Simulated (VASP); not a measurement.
# ZnS: anharmonic free energy by thermodynamic integration

ZnS, P6_3mc (no. 186), 32 atoms in the cell. PBE, thermodynamic integration from the harmonic crystal; PAW potentials Zn, S (PBE set).

Temperature (K): 750; Time per coupling point (ps): 60; Force field (from an earlier run): trained on the fly.

## Input

INCAR.step1:
```
ENCUT = 310 ; IBRION = 0
ISIF = 2 ; ISMEAR = 0
ISYM = 0 ; LCHARG = F
LWAVE = F ; MDALGO = 4
ML_LMLFF = T ; ML_MODE = run
ML_OUTBLOCK = 10 ; NHC_NCHAINS = 3
NHC_PERIOD = 40 ; NSW = 30000
NWRITE = 0 ; POTIM = 2.0
PREC = Normal ; RANDOM_SEED = 78196 0 0
SCALEE = 0.019855 ; SIGMA = 0.05
TEBEG = 750
```

INCAR.step2, as INCAR.step1 but for:
```
- RANDOM_SEED = 78196 0 0
- SCALEE = 0.019855
+ RANDOM_SEED = 273491 0 0
+ SCALEE = 0.101667
```

INCAR.step3 to INCAR.step8 change the same tags again: RANDOM_SEED = 809024 0 0, 956758 0 0, 759216 0 0, 435492 0 0, 2005 0 0, 436019 0 0; SCALEE = 0.237234, 0.408283, 0.591717, 0.762766, 0.898333, 0.980145.

KPOINTS:
```
k-points
0
Gamma
  1 1 1
```

POSCAR:
```
ZnS
   1.00000000000000
     7.6219999999999999    0.0000000000000000    0.0000000000000000
    -3.8109999999999999    6.6008456276000000    0.0000000000000000
     0.0000000000000000    0.0000000000000000   12.4680000000000000
  Zn              S
    16    16
Direct
     0.4600545012099696    0.3474483916992804    0.2528123492175256
     0.4600507897669707    0.3474402028286301    0.7528120187942006
     0.4600420387685912    0.8474317277033860    0.2528111408336494
     0.4600521289644297    0.8474324220357458    0.7528100173084040
     0.9600442185524987    0.3474594060529970    0.2528099420092646
     0.9600421405641785    0.3474595818000802    0.7528098169150069
     0.9600619810369946    0.8474760490739321    0.2528095801071673
     0.9600611083170978    0.8474683517788404    0.7528098840807700
     0.2933757211270548    0.5141017796755436    0.0028081349038300
     0.2933801664447852    0.5141102427381764    0.5028099623918169
     0.2933904196851550    0.0141111596053252    0.0028094183722141
     0.2933916813043871    0.0141154587427618    0.5028110138925577
     0.7933885493160961    0.5141371545629400    0.0028135620549801
     0.7933928930165097    0.5141452563672340    0.5028100440263797
     0.7933827585564487    0.0141266797299302    0.0028130584475574
     0.7933865054455171    0.0141340230372340    0.5028118347126480
     0.4600584104537000    0.3474520427797830    0.4370999968249157
     0.4600546607365759    0.3474452954245897    0.9370993294713750
     0.4600513257150329    0.8474406032573680    0.4370975041909717
     0.4600495033517210    0.8474346356586292    0.9370983591097859
     0.9600466637186105    0.3474661394198344    0.4370977541104883
     0.9600403590761007    0.3474600339506088    0.9370985224297778
     0.9600619045781715    0.8474792832534233    0.4370969515165168
     0.9600575915686395    0.8474704854871004    0.9370979644513520
     0.2933763730515049    0.5140995110086440    0.1870969427407938
     0.2933759752173547    0.5140982702132265    0.6870987807568544
     0.2933943960906613    0.0141171487789996    0.1870972240792488
     0.2933929725176050    0.0141084729155191    0.6870993328694268
     0.7933894206041789    0.5141421381179412    0.1871012671690615
     0.7933855150048025    0.5141362829564087    0.6870983323835530
     0.7933771902058924    0.0141273228012911    0.1871000259046153
     0.7933841144688284    0.0141279183145433    0.6870991640958188
```

Commands (each step's output is kept before the next begins):
```
cat potpaw_PBE.64/Zn/POTCAR potpaw_PBE.64/S/POTCAR > POTCAR
cp ../ML_FF ML_FF
cp ../DYNMATFULL DYNMATFULL
cp ../POSCAR.min POSCAR
cp INCAR.step1 INCAR
mpirun -np 4 vasp_gam > vasp.out
cp ../POSCAR.min POSCAR
cp INCAR.step2 INCAR
mpirun -np 4 vasp_gam > vasp.out
cp ../POSCAR.min POSCAR
cp INCAR.step3 INCAR
mpirun -np 4 vasp_gam > vasp.out
cp ../POSCAR.min POSCAR
cp INCAR.step4 INCAR
mpirun -np 4 vasp_gam > vasp.out
cp ../POSCAR.min POSCAR
cp INCAR.step5 INCAR
mpirun -np 4 vasp_gam > vasp.out
cp ../POSCAR.min POSCAR
cp INCAR.step6 INCAR
mpirun -np 4 vasp_gam > vasp.out
cp ../POSCAR.min POSCAR
cp INCAR.step7 INCAR
mpirun -np 4 vasp_gam > vasp.out
cp ../POSCAR.min POSCAR
cp INCAR.step8 INCAR
mpirun -np 4 vasp_gam > vasp.out
```

## Result

- Anharmonic free energy (meV/atom): -4.6
- Standard error (meV/atom): 0.1
- Harmonic free energy, classical (meV/atom): -207
- Sampled time (ps): 480.0

Integrand over the coupling parameter:

| Lambda | Weight | Integrand (meV/atom) | Standard error |
|---|---|---|---|
| 0.0199 | 0.0506 | 2.13 | 0.12 |
| 0.1017 | 0.1112 | -0.25 | 0.20 |
| 0.2372 | 0.1569 | -0.82 | 0.07 |
| 0.4083 | 0.1813 | -2.91 | 0.18 |
| 0.5917 | 0.1813 | -5.46 | 0.11 |
| 0.7628 | 0.1569 | -7.62 | 0.23 |
| 0.8983 | 0.1112 | -10.28 | 0.31 |
| 0.9801 | 0.0506 | -13.84 | 0.45 |

Limits: ML_FF is the force field of an earlier training run on this subject; POSCAR.min is its relaxed minimum; DYNMATFULL holds the modes at that minimum; forces come from a force field fitted to DFT on this subject alone.

VASP 6.6.1 took 367 s on 4 cores (Intel Xeon 6975P-C (Granite Rapids)), a shared host.
